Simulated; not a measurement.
## Two states of KRb$_{2}$VF$_{6}$

```
Rb K F V
1.0
     0.06119    4.67039    4.49127
     4.57437    0.29396    4.25850
     4.61359    4.47683    0.25474
Rb K F V
2 1 6 1
Direct
  0.25200 0.24311 0.25951
  0.77619 0.73061 0.73601
  0.54125 0.53739 0.44460
  0.83660 0.19881 0.20064
  0.18631 0.79517 0.21330
  0.21227 0.84652 0.75783
  0.77209 0.21373 0.77398
  0.24870 0.18406 0.78479
  0.77321 0.81810 0.18810
  0.00744 0.99639 0.00286
```

Level: r2SCAN, with U = 5.08 eV and J = 0.58 eV on V d (all-electron-ortho-atomic projectors); 500 eV; 4×4×4 (shifted by 0.5, 0.5, 0.5 steps) mesh; methfessel-paxton occupations (width 0.0154 eV); the program, fixed geometry.

State A: V10 up (collinear spin). State B: no moments (no spin polarisation).

**Question.** Compare the two self-consistent states.

**Answer.** State A is lower by 249.4 meV an atom at zero smearing.

| state | free energy (meV/atom) | largest moment in a small sphere (μB) | net moment (μB/cell) | gap on mesh (eV) | pressure (GPa) | largest force (eV/Å) |
| --- | --- | --- | --- | --- | --- | --- |
| A | 0.0 | 1.36 | 2.00 | 4.34 | 10.8 | 6.33 |
| B | 249.4 | 0.00 | 0.00 | 2.17 | 9.9 | 5.97 |

Origin: a strained cell with displaced atoms, so it need not be a known compound. Caveats: an odd or shifted mesh can miss the band edges, so this level's true gap may be smaller; atoms or cell far from equilibrium.

Of two timed runs behind this (inputs of 10 atoms), the shorter took 51 s of wall time and the longer 76 s, on 2 threads (processor not recorded). The program was a development build.
